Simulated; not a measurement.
# V/MgO/Au: conductance against the thickness of the layer, part 3 of 7

Wanted: T(E), the conductance and its decay constant for V/MgO/Au. The lower electrode is V bcc(001), the upper one Au fcc(001); the barrier is MgO rock salt(001) (non-polar). In the first transport cell, after relaxation, the nearest pair of electrode and barrier is V–O at 2.01 Å, along the normal, at the lower face and Au–Mg at 3.04 Å, along the normal, at the upper one. All share a net of side 3.005 Å, which strains the lower electrode by +0.8 %, the upper one by +2.2 % and the barrier by +0.0 %, against typed lattice constants near PBE's. The first steps treat the bulk electrodes alone.

PBE DFT, plane waves, PAW files (the session's first sound run).

So far. Step 4 (Relaxing the interfaces): The largest force component on a free atom ends at 0.022 eV/Å. At one or more of this run's solves the program warned of density in the dipole ramp over its bound, where dipole, forces and levels can be off.

## 5. Transmission over a wide range of energy

This step: PBE DFT, plane waves, PAW files; ballistic transmission by layer matching between semi-infinite leads.

System of this step: V/MgO/Au. The cell holds 27 atoms: 11 V, 4 O, 4 Mg and 8 Au. Cell: a = 3.005 Å, b = 3.005 Å, c = 54.510 Å, α = 90.0°, β = 90.0°, γ = 90.0°. Regions: left electrode, 11 atoms (11 V); barrier, 8 atoms (4 O and 4 Mg); right electrode, 8 atoms (8 Au). Vacuum lies along c.

The relaxed core is set between ideal electrode layers (this cell holds 4 atomic planes between the electrodes; where that differs from the relaxed slab, whole periods were copied in or cut out without a new relaxation), which the solver continues as semi-infinite leads. A wide energy window on a coarse mesh (12×12) shows where the Fermi level lies against the barrier's bands; the projected density of states shows how far the metals' states reach in.

File input.yaml:

```yaml
crystal:
  lattice:
    - [3.005, 0.0, 0.0]
    - [0.0, 3.005, 0.0]
    - [0.0, 0.0, 54.5104628866]
  atoms:
    - { symbol: V, position: [0.0, 0.0, 0.1284157138] }
    - { symbol: V, position: [0.5, 0.5, 0.1558608516] }
    - { symbol: V, position: [0.0, 0.0, 0.1833059894] }
    - { symbol: V, position: [0.5, 0.5, 0.2107511273] }
    - { symbol: V, position: [0.0, 0.0, 0.2381962651] }
    - { symbol: V, position: [0.5, 0.5, 0.2656414029] }
    - { symbol: V, position: [0.0, 0.0, 0.2930865408] }
    - { symbol: V, position: [0.5, 0.5, 0.3205316786] }
    - { symbol: V, position: [0.0, 0.0, 0.3479768164] }
    - { symbol: V, position: [0.5, 0.5, 0.3754219543] }
    - { symbol: V, position: [0.0, 0.0, 0.4001732596] }
    - { symbol: O, position: [0.0, 0.0, 0.4371155269] }
    - { symbol: Mg, position: [0.5, 0.5, 0.438678874] }
    - { symbol: O, position: [0.5, 0.5, 0.4762050464] }
    - { symbol: Mg, position: [0.0, 0.0, 0.4791491501] }
    - { symbol: O, position: [0.0, 0.0, 0.5163743752] }
    - { symbol: Mg, position: [0.5, 0.5, 0.51909749] }
    - { symbol: O, position: [0.5, 0.5, 0.5563886348] }
    - { symbol: Mg, position: [0.0, 0.0, 0.5594500139] }
    - { symbol: Au, position: [0.0, 0.0, 0.6152983849] }
    - { symbol: Au, position: [0.5, 0.5, 0.6517472893] }
    - { symbol: Au, position: [0.0, 0.0, 0.6883867888] }
    - { symbol: Au, position: [0.5, 0.5, 0.7250262883] }
    - { symbol: Au, position: [0.0, 0.0, 0.7616657878] }
    - { symbol: Au, position: [0.5, 0.5, 0.7983052872] }
    - { symbol: Au, position: [0.0, 0.0, 0.8349447867] }
    - { symbol: Au, position: [0.5, 0.5, 0.8715842862] }
kpoints:
  mp_grid: { grid: [10, 10, 1] }
scf:
  occupations: { method: fermi_dirac, width: 0.1 }
  max_iter: 150
hamiltonian:
  xc: pbe
output:
  transmission:
    kmesh: [12, 12]
    e_range: [-3, 3]
    de: 0.1
    leads: [[4, 5], [23, 24]]
  dos: { projected: true, e_range: [-6, 5], de: 0.05 }
  write_potential: true
  write_density: true
  volumetric_format: npy
  elf: true
```

Run with:

```sh
$ dft run input.yaml --threads 4 --pin off --max-ram 12288MiB --backend cpu --events-out ev --progress --plain --runs-dir out
```

Numbers of over 12 decimals in the logs are rounded to 6 here.

The program printed:

```text
[...]
Crystal: 27 atoms, lattice volume = 492.231 Å³
Basis set: ecut = 420 eV, 9431 PW (Γ)
Bands: 216, of which v1, the nominal top of the filled ones, is band 180 counted from 1 (179 counted from 0)
Symmetry: 8 space group operations
[...]
k-points: 21 of 100
[...]
SCF iter   1: F=—  HF=-147204.989915 eV  |F-HF|=—  |Δ(HF+E_count)|=         —  Δρ=2.33e-2  dr2=1.16e2  ethr=1.77e-3  ⟨swp⟩=6.5  Hψ=16259  notcnv=0  defer=2
[...]
SCF iter  11: F=-147204.437804 eV  HF=-147204.437804 eV  |F-HF|=4.73e-8  |Δ(HF+E_count)|=   5.09e-9  Δρ=2.58e-6  dr2=7.74e-8  ethr=2.79e-11  ⟨swp⟩=9.1  Hψ=15000  notcnv=0
SCF 1 converged in 11 iterations: F = -147204.437804 eV  dr2 = 7.74e-8
[...]
transmission: 129 of 1288 steps passed
transmission: 259 of 1288 steps passed
[...]
transmission: 1288 of 1288 steps passed
WARN: The output density's exchange-correlation potential varies sharply where the density is thin. Do not read a vacuum level from v_tot or v_xc, or from such a field of the output density. On a cell that repeats whose density bears no net charge and no dipole along the vacuum's axis use v_es (v_loc + v_h of the components); under efield.dipole_correction with no amplitude use v_es + v_field, which holds any externa [...]
SCF converged after 11 iterations
Free energy (F): -147204.437804 eV
[...]
Internal energy: -147203.756419 eV  (E = F + TS)
E sigma→0 (E₀):  -147204.097111 eV
Entropy (-TS):   -0.681385 eV (-25.236 meV/atom)
Fermi energy:    11.185650 eV
[...]
--- Band table (eV; the first three rows and the last of 21) ---
  k-point 0: bands = [... 176 lower, 11.4862, 11.5525, 11.5525, 11.5725, 11.5725, 11.5846, 11.5846, 11.6127, ... 32 higher]
  k-point 1: bands = [... 176 lower, 11.2722, 11.3350, 11.3503, 11.4467, 11.4532, 11.5288, 11.5445, 11.6481, ... 32 higher]
  k-point 2: bands = [... 176 lower, 11.0121, 11.1500, 11.1666, 11.2124, 11.3048, 11.4664, 11.4823, 11.6200, ... 32 higher]
  k-point 20: bands = [... 176 lower, 11.4722, 12.1980, 12.1980, 12.4926, 12.4926, 12.7603, 13.2868, 13.2868, ... 32 higher]
--- Transmission ---
  basis      : 81 plane waves across, 46 finite elements along
  points     : 28, standing for a mesh of 12 x 12
  energies   : 61 from -3.000000 to 3.000000 eV about the Fermi level, 0.100000 eV apart; the leads are filled to 0.000000 eV, and channels, transmission and decay are at 0.000000 eV
  crystal 0  : V1, at the sites [4, 5], period 1.4960 Å, over 14.96 Å; its Hamiltonian steps by up to 16.5 meV
    offset         : up to 0.0000 Å between an atom of the period and one for which it stands
    channels       : 2.409722e0 a spin
    conductance    : none, the energies end too early or step too widely for 300 K: set another output.transmission.e_range or a lower de, or, where they end at an eighth of basis.ecutwfc, a higher one
    slowest decay  : 0.1108 /Å at (0.4167, 0.2500)
  crystal 1  : Au1, at the sites [23, 24], period 1.9972 Å, over 13.98 Å; its Hamiltonian steps by up to 12.0 meV
[...]
channels       : 1.006944e0 a spin
[...]
slowest decay  : 0.0950 /Å at (0.5000, 0.3333)
  junction   : crystal 0 to crystal 1, 14.43 to 39.82 Å
    transmission   : 1.643822e-5 a spin
[...]
```

Wall time 3.6 min (4 threads of Arm Neoverse V2, shared host); peak memory 3.8 GiB.

The column dr2 measures how far the density is from self-consistency, as an energy; F and HF (Harris–Foulkes) agree once it is small.

This run has no spin polarisation although its electron count is odd.

Numbers from this step:

| Property | Result |
| --- | --- |
| free energy | -147204.4378 eV |
| Fermi energy | 11.19 eV |
| level to which the leads are filled | 0 eV from the Fermi level |
| transmission at the Fermi level (a spin, zone mean) | 1.64e-5 |
| channels of the lower lead | 2.410 |
| channels of the upper lead | 1.007 |
| potential step in the lower lead | 16.5 meV |
| potential step in the upper lead | 12 meV |

One spin. Transmission, zone mean against energy, zero at the Fermi level:

energy (eV), log10 transmission, zone mean and a bar from the least value:
```
    -3.00       -1.9 ###########################
    -2.80       -2.0 ##########################
    -2.70       -1.7 #############################
    -2.50       -2.0 ##########################
    -2.40       -1.9 ###########################
    -2.20       -3.1 #################
    -2.00       -4.1 #########
    -1.90       -4.4 #######
    -1.70       -4.5 #####
    -1.50       -4.8 ###
    -1.40       -4.9 ##
    -1.20       -4.6 #####
    -1.10       -4.7 ####
    -0.90       -4.7 ####
    -0.70       -4.7 ####
    -0.60       -4.8 ###
    -0.40       -4.8 ###
    -0.20       -4.8 ###
    -0.10       -4.8 ###
     0.00       -4.8 ###
     0.10       -4.4 ######
     0.20       -4.4 ######
     0.40       -4.1 ########
     0.60       -5.2 
     0.70       -5.2 
     0.90       -4.8 ###
     1.10       -3.7 ############
     1.20       -3.6 #############
     1.40       -3.4 ###############
     1.50       -3.2 ################
     1.70       -2.8 ###################
     1.90       -2.2 #########################
     2.00       -1.7 #############################
     2.10       -1.5 ##############################
     2.20       -1.6 ##############################
     2.40       -1.7 #############################
     2.50       -2.0 ##########################
     2.70       -1.6 ##############################
     2.80       -1.8 ############################
     3.00       -2.2 ########################
```

One spin. Open channels, zone mean against energy, zero at the Fermi level:

```
energy (eV)  lower lead  upper lead
      -3.00       0.993        2.31
      -2.80        1.34        2.20
      -2.60        1.51        2.31
      -2.40        1.56        1.94
      -2.20        1.83        2.56
      -2.00        1.22        2.32
      -1.80        1.08        1.34
      -1.60       0.882       0.965
      -1.30       0.799       0.812
      -1.10        1.88       0.812
      -0.90        2.02       0.812
      -0.70        2.35       0.868
      -0.50        2.30       0.896
      -0.30        2.77       0.951
      -0.10        2.80        1.01
       0.00        2.41        1.01
       0.10        2.30       0.951
       0.30        1.83        1.01
       0.50        1.15        1.01
       0.70        1.12        1.15
       0.90        1.10        1.16
       1.10        1.12        1.16
       1.30        1.24       0.993
       1.60        1.81        1.05
       1.80        2.25        1.05
       2.00        2.64        1.15
       2.20        2.67        1.10
       2.40        2.58        1.07
       2.60        2.12        1.12
       2.80        2.92        1.40
       3.00        2.25        1.35
```

Transmission over k1 and k2. At 0.0000 eV from the Fermi level; zeros and values more than six decades under the largest are shown at that floor.

log10 of the mean of each cell; the least values stand at a floor. Values, 12 rows by 12 columns:
```
-9.9 -6.6 -6.4 -9.9 -6.6 -4.1 -4.0 -4.1 -6.6 -9.9 -6.4 -6.6
-9.9 -6.4 -6.1 -8.5 -5.9 -5.0 -4.8 -5.0 -5.9 -8.5 -6.1 -6.4
-6.5 -9.9 -8.5 -9.0 -6.6 -4.8 -3.9 -4.8 -6.6 -9.0 -8.5 -9.9
-6.3 -6.6 -5.9 -6.6 -5.5 -4.9 -5.3 -4.9 -5.5 -6.6 -5.9 -6.6
-4.5 -4.1 -5.0 -4.8 -4.9 -9.9 -4.0 -9.9 -4.9 -4.8 -5.0 -4.1
-9.9 -4.0 -4.8 -3.9 -5.3 -4.0 -9.9 -4.0 -5.3 -3.9 -4.8 -4.0
-4.5 -4.1 -5.0 -4.8 -4.9 -9.9 -4.0 -9.9 -4.9 -4.8 -5.0 -4.1
-6.3 -6.6 -5.9 -6.6 -5.5 -4.9 -5.3 -4.9 -5.5 -6.6 -5.9 -6.6
-6.5 -9.9 -8.5 -9.0 -6.6 -4.8 -3.9 -4.8 -6.6 -9.0 -8.5 -9.9
-9.9 -6.4 -6.1 -8.5 -5.9 -5.0 -4.8 -5.0 -5.9 -8.5 -6.1 -6.4
-9.9 -6.6 -6.4 -9.9 -6.6 -4.1 -4.0 -4.1 -6.6 -9.9 -6.4 -6.6
-9.9 -9.9 -9.9 -6.5 -6.3 -4.5 -9.9 -4.5 -6.3 -6.5 -9.9 -9.9
```
Columns: k1 (b1) from -0.5 to 0.417; rows upwards: k2 (b2) from -0.5 to 0.417.

Open channels of the lower lead over k1 and k2. At 0.0000 eV from the Fermi level.

Ten even steps from '0' (0.00) to '9' (5.00):
```
442068986024
422229992222
402246664220
862446664426
889662226698
899662226699
889662226698
862446664426
402246664220
422229992222
442068986024
444488888444
```
Columns: k1 (b1) from -0.5 to 0.417; rows upwards: k2 (b2) from -0.5 to 0.417.

Open channels of the upper lead over k1 and k2. At 0.0000 eV from the Fermi level.

Values, 12 rows by 12 columns:
```
0.00 1.00 1.00 1.00 1.00 1.00 1.00 1.00 1.00 1.00 1.00 1.00
0.00 1.00 1.00 1.00 1.00 1.00 1.00 1.00 1.00 1.00 1.00 1.00
2.00 1.00 1.00 1.00 1.00 1.00 1.00 1.00 1.00 1.00 1.00 1.00
2.00 1.00 1.00 1.00 1.00 1.00 1.00 1.00 1.00 1.00 1.00 1.00
2.00 1.00 1.00 1.00 1.00 1.00 1.00 1.00 1.00 1.00 1.00 1.00
0.00 1.00 1.00 1.00 1.00 1.00 1.00 1.00 1.00 1.00 1.00 1.00
2.00 1.00 1.00 1.00 1.00 1.00 1.00 1.00 1.00 1.00 1.00 1.00
2.00 1.00 1.00 1.00 1.00 1.00 1.00 1.00 1.00 1.00 1.00 1.00
2.00 1.00 1.00 1.00 1.00 1.00 1.00 1.00 1.00 1.00 1.00 1.00
0.00 1.00 1.00 1.00 1.00 1.00 1.00 1.00 1.00 1.00 1.00 1.00
0.00 1.00 1.00 1.00 1.00 1.00 1.00 1.00 1.00 1.00 1.00 1.00
0.00 0.00 0.00 2.00 2.00 2.00 0.00 2.00 2.00 2.00 0.00 0.00
```
Columns: k1 (b1) from -0.5 to 0.417; rows upwards: k2 (b2) from -0.5 to 0.417.

Projected DOS an atom over height of the atomic layer and energy from the Fermi level. Layers: V V V V V V V V V V V MgO MgO MgO MgO Au Au Au Au Au Au Au Au; projections on atoms miss part of the total, and the computed bands can run out at the top of the range; a column is the mean of 2 neighbouring layers, the last of those left over.

Ten even steps from '_' (0.00 states/eV) to '@' (3.58 states/eV), each cell a mean:
```
--==++++++::____________
++%%%%%%%%--__________..
++**++++**::____________
++========..____________
==::::::....____________
--..........____________
++::....::++____________
==--====--..__________..
==++++++==::____________
==++==++==::______..__..
++======++::____________
--......::..__..::::----
----------..__--##**##%%
----------..__**++++++@@
::::::::--....++++++++@@
..........__--++++**++@@
____________::++++++++##
____________::++######++
__________....::++**++==
__________....--++++++--
__________....::++==++--
__________..::..++==++..
```
Columns: height of the atomic layer (Å) from 7.75 to 47.5 (not evenly spaced); rows upwards: energy from the Fermi level (eV) from -6 to 3.2.

Electrostatic potential energy in the ca plane at fractional y = 0.000, with atoms of V and O and Mg and Au within 0.2 Å of it. With pseudopotentials it is smooth inside the atoms' cores, unlike the true potential.

Values in eV, 5 rows by 16 columns, each cell a mean:
```
 -4 -17   7  -4 -17   7  -9 -16  -3 -14   3 -31   4 -20   9 -22
  9   2  12   9   2  12   7   3  11  11  10   5  11  12  12   7
 12  12  13  12  11  13  12  11  11  11  12  11  12  12  13  12
  5  -6  11   5  -6  11   2  -5   9   7   9  -2  10   7  12   1
 -7 -16   6  -7 -16   5 -11 -16  -9 -22   1 -40   1 -30   7 -29
```
Columns run along c (16.0 Å, from fractional 0.27 to 0.57 of the cell; values clipped at the 3rd and 97th percentile), rows up along a (3.0 Å). Atoms in or near the plane, at fractional coordinates: V at (0.29, 0.00), V at (0.35, 0.00), V at (0.40, 0.00), O at (0.44, 0.00), Mg at (0.48, 0.00), O at (0.52, 0.00), Mg at (0.56, 0.00).

Valence density in the ca plane at fractional y = 0.000, with atoms of V and O and Mg and Au within 0.2 Å of it. It is the smooth field of the valence electrons, not physical close to the nuclei.

Ten steps, logarithmic in the rise over the least value, from '0' (0 e/Å³) to '9' (26 e/Å³), each cell a mean:
```
13787411126875211368742466520278722466420269
12454211113542111235421234210023201234210023
11111111111111111111100011100000000011000000
11111111111111111111000000000000000000000000
11111111111111111111000000000000000000000000
11232111112321111123210122100001000122100001
12566311125664111256631355410156511355310146
14787411136885211378852467520389822467520279
```
Columns run along c (16.0 Å, from fractional 0.27 to 0.57 of the cell), rows up along a (3.0 Å). Atoms in or near the plane, at fractional coordinates: V at (0.29, 0.00), V at (0.35, 0.00), V at (0.40, 0.00), O at (0.44, 0.00), Mg at (0.48, 0.00), O at (0.52, 0.00), Mg at (0.56, 0.00).

ELF in the ca plane at fractional y = 0.000, with atoms of V and O and Mg and Au within 0.2 Å of it. It is the smooth field of the valence electrons, not physical close to the nuclei.

Values, 5 rows by 16 columns, each cell a mean:
```
0.72 0.18 0.29 0.55 0.73 0.30 0.32 0.14 0.36 0.58 0.40 0.13 0.26 0.59 0.39 0.14
0.39 0.05 0.05 0.29 0.51 0.11 0.06 0.05 0.22 0.33 0.24 0.16 0.19 0.33 0.24 0.17
0.11 0.07 0.07 0.09 0.16 0.06 0.08 0.06 0.16 0.23 0.19 0.18 0.18 0.20 0.19 0.18
0.55 0.07 0.10 0.41 0.68 0.17 0.11 0.06 0.26 0.42 0.29 0.15 0.21 0.42 0.28 0.16
0.71 0.22 0.30 0.56 0.65 0.34 0.34 0.18 0.39 0.64 0.43 0.12 0.28 0.64 0.43 0.13
```
Columns run along c (16.0 Å, from fractional 0.44 to 0.73 of the cell), rows up along a (3.0 Å). Atoms in or near the plane, at fractional coordinates: Mg at (0.48, 0.00), O at (0.52, 0.00), Mg at (0.56, 0.00), Au at (0.62, 0.00), Au at (0.69, 0.00).

At the Fermi level the transmission is 1.6e-5, as a zone mean for one spin on this coarse mesh. At the Fermi level the layers of this cell's barrier hold from 0.0014 to 0.053 states an eV and atom. In the worse lead the potential repeats within 16 meV, which the program lets pass.

[end of part 3 of 7]

[Logs are printed without paths, hosts, clocks, repeated set-up lines and the standing remarks that a program may print on its own settings, such as how far it seeks lower states.]

[Hosts, paths, dates, database ids (printed as entryN), source tags and the programs' standing remarks are cut or masked in the printed files.]
